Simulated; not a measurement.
# Trial structures of LaScF₂: starts and ends

Computed with an electronic-structure code, DFT PBE, scalar-relativistic, plane waves, PAW. Settings: cutoff 420 eV, Γ-centred meshes spaced at most about 0.3 Å⁻¹, and about 0.25 Å⁻¹ or finer for metals (2π included), Gaussian smearing. Collinear spin in cells that started with moments and kept them past the coarse steps, no spin elsewhere.

Each guess was relaxed in cell and atoms at zero pressure, within the symmetry of its start. All energies are static (0 K, no zero-point motion). Coordination counts F atoms around La and Sc (those within 1.25 times the shortest such distance or 1.15 times the sum of covalent radii; the shortest distance is added where it is long for a bond).

```
guess     made from  start group  V start (Å³/atom)  end group  V end (Å³/atom)  coordination at the end  gap on mesh (eV)  largest moment (μB)  E over the lowest end (meV/atom)
    1   Eu2PCl type       P4/mmm               17.5     P4/mmm             17.4               La 6, Sc 6                 0                    -                               269
    2   random cell        Fd-3m               17.3      Fd-3m             25.9   La 12 from 3.9 Å, Sc 4                 0                  1.2                               439
    3   BaCuO2 type       P4/mmm               16.8     P4/mmm             17.8               La 8, Sc 4                 0                    -                                89
    4  CePd2Pt type       P4/mmm               16.9          ?                ?                        ?                 ?                    ?                                 ?
    5   random cell       P6/mmm               21.9     P6/mmm             25.6               La 2, Sc 2                 0                    -                                 0
```

Guess 4 as it starts:

```
La Sc F
1.0
     4.06986    0.00000    0.00000
     0.00000    4.06986    0.00000
     0.00000    0.00000    4.08193
La Sc F
1 1 2
Direct
  0.00000 0.00000 0.00000
  0.50000 0.50000 0.00000
  0.50000 0.00000 0.50000
  0.00000 0.50000 0.50000
```

Question: Predict the end of this guess and its energy over the lowest end.

Answer: It ends in space group P4/mmm (No. 123), with a = 4.285 Å, c = 3.815 Å, 17.5 Å³/atom and no gap, without spin. It lies 0.65 eV/atom over the lowest end, above guess 2 and so the highest of the set. Counting F atoms around La and Sc, this end has La 8, Sc 8 from 2.9 Å and the lowest (guess 5) has La 2, Sc 2.

```cif
data_structure
_symmetry_space_group_name_H-M 'P 1'
_symmetry_Int_Tables_number 1
_cell_length_a 4.2846
_cell_length_b 4.2846
_cell_length_c 3.8151
_cell_angle_alpha 90.000
_cell_angle_beta 90.000
_cell_angle_gamma 90.000
_cell_volume 70.04
loop_
_atom_site_label
_atom_site_type_symbol
_atom_site_fract_x
_atom_site_fract_y
_atom_site_fract_z
_atom_site_occupancy
La1 La 0.00000 0.00000 0.00000 1
Sc1 Sc 0.50000 0.50000 0.00000 1
F1 F 0.50000 0.00000 0.50000 1
F2 F 0.00000 0.50000 0.50000 1
```

The zero of energy is the elements' standard structures at the same level (F₂ as a molecule); no fitted shifts are applied.

Question: Is the lowest end bound against the elements?

Answer: Yes: its formation energy is −2.27 eV/atom. A negative formation energy is needed for stability but isn't enough: competing phases decide.

A magnetic state wasn't ruled out in cells without spin, among them P4/mmm at 17.4 Å³/atom. Another magnetic order may lie lower. Cells relaxed within their symmetry can be saddle points. A lower structure may well exist outside this small set. Some candidate types were left out of the draw beforehand, so a known form may be missing.

Timing: 5 of the runs behind this (PBE cell relaxation; inputs of 4 to 8 atoms) took 98 s to 12 min of wall time each (median 4.1 min), on one thread of Intel Xeon at 2.5 GHz (Skylake/Cascade Lake). Launch command: `dft run input.yaml --threads 1 --pin off --max-ram 2560MiB --backend cpu --events-out ev --progress --plain --runs-dir out`. The hosts were shared with other jobs. The program was a development build.
